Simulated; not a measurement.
Calculated 139La NMR of the central transition for LaF3

Cell: a COD entry, ions relaxed with PBE at fixed cell.

Space group P-3c1 (No. 165); a = 7.1900, c = 7.3670 Å, γ = 120.00°.

| site | Wyckoff | site symmetry | x | y | z |
| --- | --- | --- | --- | --- | --- |
| La | 6f | .2. | 0.6576 | 0.0000 | 0.2500 |
| F7 | 12g | 1 | 0.3693 | 0.0591 | 0.0804 |
| F19 | 4d | 3.. | 0.3333 | 0.6667 | 0.1828 |
| F23 | 2a | 32. | 0.0000 | 0.0000 | 0.2500 |

One atom of each set is listed.

Level of theory: DFT, PBE, plane waves and PAW, scalar-relativistic, 420 eV cutoff, Γ-centred 3×3×3 k-points, fixed occupations.

139La has I = 7/2 and Q = 206.0 mb (Pyykkö 2018); at 9.4 T its Larmor frequency is ν₀ = 57.0 MHz (from the bare nuclear moment; shielding lowers the observed one by a per cent or two). Only the quadrupole interaction is simulated: positions count from each site's isotropic chemical shift, and shift anisotropy, dipolar and J coupling are left out.

Simulated pattern of one La site (static powder, Gaussian broadening 7 kHz):

| offset (kHz) | height |
| --- | --- |
| -112.5 | 0 |
| -108.0 | 1 |
| -103.6 | 10 |
| -99.1 | 25 |
| -94.7 | 30 |
| -90.2 | 31 |
| -85.7 | 31 |
| -81.3 | 32 |
| -76.8 | 33 |
| -72.4 | 34 |
| -67.9 | 36 |
| -63.5 | 37 |
| -59.0 | 38 |
| -54.5 | 40 |
| -50.1 | 42 |
| -45.6 | 44 |
| -41.2 | 46 |
| -36.7 | 49 |
| -32.3 | 52 |
| -27.8 | 55 |
| -23.3 | 60 |
| -18.9 | 67 |
| -14.4 | 78 |
| -10.0 | 93 |
| -5.5 | 97 |
| -1.1 | 92 |
| 3.4 | 98 |
| 7.9 | 100 |
| 12.3 | 76 |
| 16.8 | 50 |
| 21.2 | 37 |
| 25.7 | 33 |
| 30.1 | 31 |
| 34.6 | 29 |
| 39.1 | 28 |
| 43.5 | 26 |
| 48.0 | 22 |
| 52.4 | 9 |
| 56.9 | 1 |
| 61.4 | 0 |

(1) Which |C_Q| and η does the pattern imply?

Results:

(1) The pattern spans 154 kHz before broadening and its centre of gravity is at -20.6 kHz, which fixes P_Q; the places of the horns and steps fix η. That gives P_Q = 21.5 MHz, |C_Q| = 19.2 MHz and η = 0.85. The sign of C_Q can't be read from the pattern.

Without spin–orbit coupling (the program notes it for La) the gradients can shift by some per cent, and by up to a factor of two, as the program warns.

Timing: the run behind this (24 atoms in its input) took 9.8 min of wall time on one thread of Intel Xeon Platinum 8259CL (Skylake/Cascade Lake). The command was `dft run input.yaml --threads 1 --pin off --max-ram 3072MiB --backend cpu --events-out ev --progress --plain --runs-dir out`. The host was shared, and the program was a development build.
